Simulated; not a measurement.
**BaSnF5, 7 atoms: a scaling test**

Wanted: the time that a relaxation at LDA takes for BaSnF5, and how the time changes with the share of the machine.

Program: an electronic-structure code (relaxation, LDA, plane waves PAW). Host: Intel Xeon 6975P-C (Granite Rapids), 96 cores, 190 hardware threads, 362 GiB; it was booked for these runs alone, one at a time. Each run is timed once from launch to exit, start-up included.

### 1 What is computed

The cell holds 7 atoms in 117 Å³, with one atom taken out.

### 2 First run

The input, input.yaml:

```yaml
crystal:
  lattice:
    - [3.701286, 2.136939, 2.468737]
    - [-3.701286, 2.136939, 2.468737]
    - [0.000000, -4.273877, 2.468737]
  atoms:
    - { symbol: Ba, position: [0.000000, 0.000000, 0.000000] }
    - { symbol: Sn, position: [0.500000, 0.500000, 0.500000] }
    - { symbol: F, position: [0.270238, 0.163881, 0.569378] }
    - { symbol: F, position: [0.569378, 0.270238, 0.163881] }
    - { symbol: F, position: [0.430622, 0.729762, 0.836119] }
    - { symbol: F, position: [0.729762, 0.836119, 0.430622] }
    - { symbol: F, position: [0.163881, 0.569378, 0.270238] }
kpoints:
  mp_grid: { grid: [4, 4, 4] }
hamiltonian:
  xc: lda
scf:
  occupations: { method: fermi_dirac, width: 0.05 }
relax:
  f_tol: 0.03
  max_steps: 90
  escape_saddle: false
```

Started as:

```
dft run input.yaml --threads 32 --backend cpu --events-out ev --progress --plain --runs-dir out
```

What it wrote:

```text
The last accepted step is kept in <dir> (removed where the run ends without a failure and the disk answers)
pinning: not binding workers (pin `auto` leaves the workers unbound: the CPU quota is narrower than the CPUs that the planning thread may run on, so engines sharing the machine would bind the same CPUs; pin `on` binds them even so)
Engine: dft, x86_64-unknown-linux-gnu
Pseudopotentials: kind: paw
Pseudopotential: Ba, paw, valence charge 10, recommended cutoff 420 eV (normal), Ba.paw
Pseudopotential: Sn, paw, valence charge 14, recommended cutoff 420 eV (normal), Sn.paw
Pseudopotential: F, paw, valence charge 7, recommended cutoff 420 eV (normal), F.paw
Functional definition: SPW92
  exchange = slater_x
  correlation = pw_c
Crystal: 7 atoms, lattice volume = 117.158 Å³
Basis set: ecut = 420 eV, 2271 PW (Γ)
Bands: 37, of which v1, the nominal top of the filled ones, is band 30 counted from 1 (29 counted from 0)
Symmetry: 1 space group operations
Space group: P1 (ITA 1), of the structure as read, at distance tolerance 4.9e-5 Å
k-points: 36 of 64 (time reversal used)
Non-local potential: Ba, projectors of the file, l = 0: 3, l = 1: 2, l = 2: 2, l = 3: 2
Non-local potential: Sn, projectors of the file, l = 0: 2, l = 1: 2, l = 2: 2, l = 3: 2
Non-local potential: F, projectors of the file, l = 0: 2, l = 1: 2, l = 2: 1
PAW form: soft (Blöchl's): semilocal exchange-correlation on the pseudo side does not see the compensation charge
PAW frozen core: Ba, regenerated for the run's functional, and the local potential with it (the file was generated under x = pbe(κ = 0.804, μ = 0.2195149727645171), c = pbe(β = 0.06672455060314922))
PAW frozen core: Sn, regenerated for the run's functional, and the local potential with it (the file was generated under x = pbe(κ = 0.804, μ = 0.2195149727645171), c = pbe(β = 0.06672455060314922))
PAW frozen core: F, regenerated for the run's functional, and the local potential with it (the file was generated under x = pbe(κ = 0.804, μ = 0.2195149727645171), c = pbe(β = 0.06672455060314922))
PAW one-centre angular grid: Ba, 194 points (default); XC on 64 Gauss nodes
PAW one-centre angular grid: Sn, 590 points (default); XC on 64 Gauss nodes
PAW one-centre angular grid: F, 110 points (default); XC on 64 Gauss nodes
Initial density: superposition of atomic densities (neutral atoms: chi_scale 0, normalization atom), corrected by the library's trained network
Initial wavefunctions: pseudopotential atomic-orbital guess
Functional: x = slater, c = lda
SCF iter   1: F=—  HF=-15633.836708 eV  |F-HF|=—  |Δ(HF+E_count)|=         —  Δρ=1.74e-2  dr2=2.53e-1  ethr=1.77e-3  ⟨swp⟩=11.8  Hψ=8028  notcnv=0
preconditioner: auto → LDOS  [metal: Δε(μ)=0.010 eV  Ē_g=16.893 eV  σ=0.050 eV  W_gap=0.05  n_scr=24 (ndim 8)  ℏωp=25.9 eV  f_vac=0.094  D(μ)=3.84/eV (n_scr^D=24)  β→1.0]
SCF iter   2: F=—  HF=-15633.796209 eV  |F-HF|=—  |Δ(HF+E_count)|=   4.05e-2  Δρ=1.32e-2  dr2=1.08e-1  ethr=4.29e-4  ⟨swp⟩=3.0  Hψ=2982  notcnv=0  defer=64
SCF iter   3: F=—  HF=-15633.763833 eV  |F-HF|=—  |Δ(HF+E_count)|=   3.24e-2  Δρ=4.44e-3  dr2=1.78e-2  ethr=1.83e-4  ⟨swp⟩=2.4  Hψ=2519  notcnv=0  defer=64
SCF iter   4: F=—  HF=-15633.760756 eV  |F-HF|=—  |Δ(HF+E_count)|=   3.08e-3  Δρ=2.36e-3  dr2=6.14e-3  ethr=3.01e-5  ⟨swp⟩=2.1  Hψ=1952  notcnv=0  defer=64
SCF iter   5: F=—  HF=-15633.759745 eV  |F-HF|=—  |Δ(HF+E_count)|=   1.01e-3  Δρ=1.11e-3  dr2=1.95e-3  ethr=1.04e-5  ⟨swp⟩=2.4  Hψ=2272  notcnv=0  defer=64
SCF iter   6: F=—  HF=-15633.759230 eV  |F-HF|=—  |Δ(HF+E_count)|=   5.15e-4  Δρ=6.07e-4  dr2=5.88e-4  ethr=3.31e-6  ⟨swp⟩=2.4  Hψ=2071  notcnv=0  defer=64
SCF iter   7: F=—  HF=-15633.759106 eV  |F-HF|=—  |Δ(HF+E_count)|=   1.24e-4  Δρ=2.76e-4  dr2=1.23e-4  ethr=9.97e-7  ⟨swp⟩=2.2  Hψ=2130  notcnv=0  defer=64
SCF iter   8: F=—  HF=-15633.759074 eV  |F-HF|=—  |Δ(HF+E_count)|=   3.16e-5  Δρ=1.12e-4  dr2=1.47e-5  ethr=3.81e-8  ⟨swp⟩=4.0  Hψ=6081  notcnv=0
SCF iter   9: F=-15633.759073 eV  HF=-15633.759074 eV  |F-HF|=7.92e-7  |Δ(HF+E_count)|=   5.33e-7  Δρ=3.75e-5  dr2=1.75e-6  ethr=2.49e-8  ⟨swp⟩=4.9  Hψ=4754  notcnv=0
SCF 1 converged in 9 iterations: F = -15633.759073 eV  dr2 = 1.75e-6
relax step   1: F+E_penalty+E_count = -15633.75907308 eV  Δ(F+E_penalty+E_count) = +0.000e0 eV  max|allowed force component| = 9.265e-1 eV/Å  Δτ_max = 0.0000 Å  (9 SCF iters, dr2 threshold 2.25e-5 eV, accepted)
Initial density: handed on by an earlier stage of this run
Initial wavefunctions: those handed on with the density
iter 1 solved again at ethr=5.88e-4 eV; its pass at ethr=3.10e-3 eV (dr2=3.47e-1 eV) is discarded
SCF iter   1: F=—  HF=-15634.177068 eV  |F-HF|=—  |Δ(HF+E_count)|=         —  Δρ=1.85e-2  dr2=3.60e-1  ethr=5.88e-4  ⟨swp⟩=1.0  Hψ=6915  notcnv=0  defer=42
preconditioner: auto → LDOS  [metal: Δε(μ)=0.007 eV  Ē_g=17.601 eV  σ=0.050 eV  W_gap=0.03  n_scr=24 (ndim 8)  ℏωp=26.4 eV  f_vac=0.085  D(μ)=3.73/eV (n_scr^D=24)  β→1.0]
SCF iter   2: F=—  HF=-15634.126075 eV  |F-HF|=—  |Δ(HF+E_count)|=   5.10e-2  Δρ=1.31e-2  dr2=2.21e-1  ethr=5.88e-4  ⟨swp⟩=4.9  Hψ=3654  notcnv=0  defer=42
SCF iter   3: F=—  HF=-15634.042247 eV  |F-HF|=—  |Δ(HF+E_count)|=   8.38e-2  Δρ=2.14e-3  dr2=5.61e-3  ethr=3.74e-4  ⟨swp⟩=3.7  Hψ=2848  notcnv=0  defer=52
SCF iter   4: F=—  HF=-15634.041109 eV  |F-HF|=—  |Δ(HF+E_count)|=   1.14e-3  Δρ=1.48e-3  dr2=2.08e-3  ethr=9.51e-6  ⟨swp⟩=2.1  Hψ=2570  notcnv=0  defer=64
SCF iter   5: F=—  HF=-15634.040803 eV  |F-HF|=—  |Δ(HF+E_count)|=   3.06e-4  Δρ=9.22e-4  dr2=8.48e-4  ethr=3.52e-6  ⟨swp⟩=2.4  Hψ=2270  notcnv=0  defer=64
SCF iter   6: F=—  HF=-15634.040654 eV  |F-HF|=—  |Δ(HF+E_count)|=   1.50e-4  Δρ=4.73e-4  dr2=2.36e-4  ethr=1.44e-6  ⟨swp⟩=2.5  Hψ=2201  notcnv=0  defer=64
SCF iter   7: F=—  HF=-15634.040594 eV  |F-HF|=—  |Δ(HF+E_count)|=   5.97e-5  Δρ=1.80e-4  dr2=4.00e-5  ethr=9.09e-8  ⟨swp⟩=3.8  Hψ=5820  notcnv=0
SCF iter   8: F=-15634.040579 eV  HF=-15634.040587 eV  |F-HF|=7.44e-6  |Δ(HF+E_count)|=   7.54e-6  Δρ=8.51e-5  dr2=1.13e-5  ethr=6.78e-8  ⟨swp⟩=4.4  Hψ=4474  notcnv=0
SCF 2 converged in 8 iterations: F = -15634.040579 eV  dr2 = 1.13e-5
relax step   2: F+E_penalty+E_count = -15634.04057931 eV  Δ(F+E_penalty+E_count) = -2.815e-1 eV  max|allowed force component| = 6.399e-1 eV/Å  Δτ_max = 0.1950 Å  (8 SCF iters, dr2 threshold 5.37e-5 eV, accepted)
[... 148 lines ...]
SCF 6 converged in 10 iterations: F = -15634.106044 eV  dr2 = 1.24e-8
relax step   6: F+E_penalty+E_count = -15634.10604419 eV  Δ(F+E_penalty+E_count) = -2.038e-3 eV  max|allowed force component| = 2.129e-2 eV/Å  Δτ_max = 0.0282 Å  (10 SCF iters, accepted)
SCF converged after 10 iterations
Free energy (F): -15634.106044 eV
Harris-Foulkes:  -15634.106044 eV  (|F-HF|=9.69e-9)
Internal energy: -15634.078465 eV  (E = F + TS)
E sigma→0 (E₀):  -15634.092255 eV
Entropy (-TS):   -0.027579 eV (-3.940 meV/atom)
Fermi energy:    6.004955 eV
--- Per-component energies (eV) ---
  E_band       = -359.026334
  E_kinetic    = 1380.939145
  E_local      = -4646.208840  (includes V_loc(G=0)·N_el)
  E_nonlocal   = 411.753769
  E_hartree    = 1983.979113
  E_xc         = -933.292617
  E_vxc        = -736.420467  (∫ρ·V_xc dr)
  E_paw        = -9995.173891  (= ΣΔE_a)
  E_vpaw       = -737.058173  (= ΣTr[D̂ρ^β])
  E_aug_tail   = 0.010073  (compensation charges beyond the density's cutoff)
  E_ewald      = -3837.358889
  E_core_change = 1.273672  (= ΣΔE_core)
  E_smearing   = -0.027579  (= −TS)
  E_closure    = -0.000000  (closes the sum)
  Σ components = -15634.106044   (vs F -15634.106044, Δ=0.00e0)
--- Forces (eV/Å), atoms counted from 1 ---
  atom   1  Ba    -0.00324325     0.00345622    -0.00519993
  atom   2  Sn    -0.02127919    -0.00214246     0.00241042
  atom   3  F     -0.00217859     0.00336153     0.00610650
  atom   4  F      0.00336104     0.00415704     0.00332712
  atom   5  F      0.01162650    -0.00175092    -0.00253510
  atom   6  F      0.00697189    -0.00195994    -0.00222152
  atom   7  F      0.00478276    -0.00512117    -0.00189742
  max |Σ_I F_I| component: 4.12e-5 eV/Å
--- Relaxed structure (6 steps of the walk, 6 accepted, 0 SCFs on fresh bases) ---
  F+E_penalty+E_count = -15634.10604419 eV   max|allowed force component| = 2.129e-2 eV/Å
  atoms:
    - { symbol: Ba, position: [0.011664001039841138, -0.0056218249140144744, 0.02610716184964754] }
    - { symbol: Sn, position: [0.5045301919221077, 0.4813912889918438, 0.5059889930048671] }
    - { symbol: F, position: [0.1863157331449525, 0.1937468379723777, 0.5699355064287519] }
    - { symbol: F, position: [0.5729004623092511, 0.25620568276426015, 0.14151762454235] }
    - { symbol: F, position: [0.436894425007741, 0.754477867781182, 0.8282286903751246] }
    - { symbol: F, position: [0.7629368074495271, 0.8210872556262518, 0.45309145685503444] }
    - { symbol: F, position: [0.1886393791265794, 0.568090891778099, 0.24536856694422457] }
```

Wall time 2.5 s, CPU time 59 s, peak memory 1.1 GiB, 54 SCF iterations in all (32 threads).

Size of the job: 36 k-points, 2271 plane waves, 37 bands, 59 valence electrons, 1 symmetry operation.

Where the time went (the program's own counters):

```
            phase  seconds  share of the wall time
             diag      1.2                    46 %
          density     0.22                     9 %
           mixing      0.2                     8 %
        potential     0.11                     4 %
complement_search     0.11                     4 %
```

### 3 On 2 threads

input.yaml is that of step 2.

Started as:

```
dft run input.yaml --threads 2 --backend cpu --events-out ev --progress --plain --runs-dir out
```

What it wrote:

```text
[... 1 set-up line as earlier in the session ...]
pinning: not binding workers (pin `auto` leaves the workers unbound: the CPU quota is narrower than the CPUs that the planning thread may run on, so engines sharing the machine would bind the same CPUs; pin `on` binds them even so)
[... 8 set-up lines as earlier in the session ...]
Crystal: 7 atoms, lattice volume = 117.158 Å³
Basis set: ecut = 420 eV, 2271 PW (Γ)
Bands: 37, of which v1, the nominal top of the filled ones, is band 30 counted from 1 (29 counted from 0)
[... 2 set-up lines as earlier in the session ...]
k-points: 36 of 64 (time reversal used)
[... 13 set-up lines as earlier in the session ...]
SCF iter   1: F=—  HF=-15633.836708 eV  |F-HF|=—  |Δ(HF+E_count)|=         —  Δρ=1.74e-2  dr2=2.53e-1  ethr=1.77e-3  ⟨swp⟩=11.8  Hψ=8028  notcnv=0
preconditioner: auto → LDOS  [metal: Δε(μ)=0.010 eV  Ē_g=16.893 eV  σ=0.050 eV  W_gap=0.05  n_scr=24 (ndim 8)  ℏωp=25.9 eV  f_vac=0.094  D(μ)=3.84/eV (n_scr^D=24)  β→1.0]
SCF iter   2: F=—  HF=-15633.796210 eV  |F-HF|=—  |Δ(HF+E_count)|=   4.05e-2  Δρ=1.32e-2  dr2=1.08e-1  ethr=4.29e-4  ⟨swp⟩=3.0  Hψ=2982  notcnv=0  defer=64
SCF iter   3: F=—  HF=-15633.763834 eV  |F-HF|=—  |Δ(HF+E_count)|=   3.24e-2  Δρ=4.44e-3  dr2=1.78e-2  ethr=1.83e-4  ⟨swp⟩=2.4  Hψ=2519  notcnv=0  defer=64
SCF iter   4: F=—  HF=-15633.760756 eV  |F-HF|=—  |Δ(HF+E_count)|=   3.08e-3  Δρ=2.36e-3  dr2=6.14e-3  ethr=3.01e-5  ⟨swp⟩=2.1  Hψ=1952  notcnv=0  defer=64
SCF iter   5: F=—  HF=-15633.759745 eV  |F-HF|=—  |Δ(HF+E_count)|=   1.01e-3  Δρ=1.11e-3  dr2=1.95e-3  ethr=1.04e-5  ⟨swp⟩=2.4  Hψ=2272  notcnv=0  defer=64
SCF iter   6: F=—  HF=-15633.759230 eV  |F-HF|=—  |Δ(HF+E_count)|=   5.15e-4  Δρ=6.07e-4  dr2=5.88e-4  ethr=3.31e-6  ⟨swp⟩=2.4  Hψ=2071  notcnv=0  defer=64
SCF iter   7: F=—  HF=-15633.759106 eV  |F-HF|=—  |Δ(HF+E_count)|=   1.24e-4  Δρ=2.76e-4  dr2=1.23e-4  ethr=9.97e-7  ⟨swp⟩=2.2  Hψ=2130  notcnv=0  defer=64
SCF iter   8: F=—  HF=-15633.759074 eV  |F-HF|=—  |Δ(HF+E_count)|=   3.16e-5  Δρ=1.12e-4  dr2=1.47e-5  ethr=3.81e-8  ⟨swp⟩=4.0  Hψ=6081  notcnv=0
SCF iter   9: F=-15633.759073 eV  HF=-15633.759074 eV  |F-HF|=7.92e-7  |Δ(HF+E_count)|=   5.33e-7  Δρ=3.75e-5  dr2=1.75e-6  ethr=2.49e-8  ⟨swp⟩=4.9  Hψ=4754  notcnv=0
SCF 1 converged in 9 iterations: F = -15633.759073 eV  dr2 = 1.75e-6
relax step   1: F+E_penalty+E_count = -15633.75907308 eV  Δ(F+E_penalty+E_count) = +0.000e0 eV  max|allowed force component| = 9.265e-1 eV/Å  Δτ_max = 0.0000 Å  (9 SCF iters, dr2 threshold 2.25e-5 eV, accepted)
[... 13 lines left out ...]
relax step   2: F+E_penalty+E_count = -15634.04057931 eV  Δ(F+E_penalty+E_count) = -2.815e-1 eV  max|allowed force component| = 6.399e-1 eV/Å  Δτ_max = 0.1950 Å  (8 SCF iters, dr2 threshold 5.37e-5 eV, accepted)
[... 2 lines left out ...]
relax step   6: F+E_penalty+E_count = -15634.10604419 eV  Δ(F+E_penalty+E_count) = -2.038e-3 eV  max|allowed force component| = 2.128e-2 eV/Å  Δτ_max = 0.0282 Å  (10 SCF iters, accepted)
SCF converged after 10 iterations
Free energy (F): -15634.106044 eV
Harris-Foulkes:  -15634.106044 eV  (|F-HF|=9.71e-9)
Internal energy: -15634.078465 eV  (E = F + TS)
E sigma→0 (E₀):  -15634.092255 eV
Entropy (-TS):   -0.027579 eV (-3.940 meV/atom)
Fermi energy:    6.004955 eV
--- Per-component energies (eV) ---
  E_band       = -359.026337
  E_kinetic    = 1380.939144
  E_local      = -4646.208838  (includes V_loc(G=0)·N_el)
  E_nonlocal   = 411.753770
  E_hartree    = 1983.979113
  E_xc         = -933.292616
  E_vxc        = -736.420467  (∫ρ·V_xc dr)
  E_paw        = -9995.173892  (= ΣΔE_a)
  E_vpaw       = -737.058175  (= ΣTr[D̂ρ^β])
  E_aug_tail   = 0.010073  (compensation charges beyond the density's cutoff)
  E_ewald      = -3837.358891
  E_core_change = 1.273672  (= ΣΔE_core)
  E_smearing   = -0.027579  (= −TS)
  E_closure    = -0.000000  (closes the sum)
  Σ components = -15634.106044   (vs F -15634.106044, Δ=0.00e0)
--- Forces (eV/Å), atoms counted from 1 ---
  atom   1  Ba    -0.00324381     0.00345594    -0.00519994
  atom   2  Sn    -0.02127902    -0.00214233     0.00241014
  atom   3  F     -0.00217845     0.00336145     0.00610653
  atom   4  F      0.00336096     0.00415704     0.00332716
  atom   5  F      0.01162645    -0.00175095    -0.00253511
  atom   6  F      0.00697193    -0.00195998    -0.00222154
  atom   7  F      0.00478279    -0.00512106    -0.00189738
  max |Σ_I F_I| component: 4.09e-5 eV/Å
--- Relaxed structure (6 steps of the walk, 6 accepted, 0 SCFs on fresh bases) ---
  F+E_penalty+E_count = -15634.10604419 eV   max|allowed force component| = 2.128e-2 eV/Å
  atoms:
    - { symbol: Ba, position: [0.011664011378051753, -0.0056218303131798635, 0.026107154647156027] }
    - { symbol: Sn, position: [0.504530191027957, 0.48139129011212806, 0.5059889932497059] }
    - { symbol: F, position: [0.18631573144044414, 0.19374683809363158, 0.5699355027633095] }
    - { symbol: F, position: [0.5729004626611196, 0.25620568515019165, 0.14151762191689843] }
    - { symbol: F, position: [0.4368944288237504, 0.7544778622998204, 0.8282286979873442] }
    - { symbol: F, position: [0.7629368002000976, 0.8210872624796364, 0.4530914573954424] }
    - { symbol: F, position: [0.18863937446857948, 0.5680908921777719, 0.24536857204014367] }
```

Wall time 21 s, CPU time 41 s, peak memory 0.56 GiB, 54 SCF iterations in all (2 threads).

### 4 Scaling over threads

```
threads  wall time  speed-up  efficiency  CPU time
      2       21 s         1       100 %      41 s
     32      2.5 s       8.2        51 %      59 s
```

### 5 Outcome

| quantity | value |
| --- | --- |
| reference | 2.5 s on 32 threads |
| fastest over threads | 2.5 s on 32 |
| speed-up from 2 to 32 threads | 8.2 (51 % efficient) |

Going from 2 to 32 threads cuts the time by a factor of 8.2, 51 % of the ideal. At a few seconds, start-up and serial parts weigh heavily. In the reference run the eigensolver takes 46 % of the time. The figures hold for this build, input and host.
